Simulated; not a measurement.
Method: DFT PBE, scalar-relativistic, plane waves, PAW. All cells share a 420 eV cutoff and Γ-centred k meshes spaced at most about 0.3 Å⁻¹ (about 0.25 or finer for metals, 2π included). No spin polarisation.

All energies are static (0 K, no zero-point motion).

Problem. Order these relaxed structures of Au2S2O by energy, lowest first, with the energy over the lowest of them.
A.

Space group P4mm (No. 99). a = 4.184 Å, b = 4.184 Å, c = 8.001 Å, α = 90.00°, β = 90.00°, γ = 90.00°
| atom | site | symmetry | x | y | z |
| --- | --- | --- | --- | --- | --- |
| S | 1b | 4mm | 0.5000 | 0.5000 | 0.7281 |
| S | 1b | 4mm | 0.5000 | 0.5000 | 0.3500 |
| Au | 2c | 2mm. | 0.0000 | 0.5000 | 0.5243 |
| O | 1b | 4mm | 0.5000 | 0.5000 | 0.9142 |

B.

Space group Cm (No. 8). a = 10.438 Å, b = 5.031 Å, c = 4.859 Å, α = 90.00°, β = 95.19°, γ = 90.00°
```
atom  site  symmetry       x       y       z
   S    2a         m  0.2277  0.5000  0.3023
   S    2a         m  0.2019  0.0000  0.7990
  Au    2a         m  0.2514  0.0000  0.3083
  Au    2a         m  0.2667  0.5000  0.8105
   O    2a         m  0.0572  0.0000  0.7689
```

C.

Space group Immm (No. 71). a = 3.474 Å, b = 5.385 Å, c = 9.643 Å, α = 90.00°, β = 90.00°, γ = 90.00°
| atom | site | symmetry | x | y | z |
| --- | --- | --- | --- | --- | --- |
| S | 4j | mm2 | 0.5000 | 0.0000 | 0.8268 |
| Au | 4i | mm2 | 0.5000 | 0.5000 | 0.8431 |
| O | 2d | mmm | 0.0000 | 0.5000 | 0.0000 |

Solution. A (0 meV/atom), B (69 meV/atom), C (293 meV/atom). Counting Au or S atoms around O (for each partner element, those within 1.25 times its shortest distance or 1.15 times the sum of covalent radii, where it is the nearest in units of that sum or under 1.3): A has O 1; B has O 1; C has O 4. All come from invented guesses.

Weakly bound directions are ill-defined at this level, which has no dispersion term (P4mm, Cm), and this can change margins and order among such cells. Spin–orbit coupling, which can matter for Au, is left out. Cells relaxed within their symmetry can be saddle points. Some candidate types were left out of the draw beforehand, so a known form may be missing.
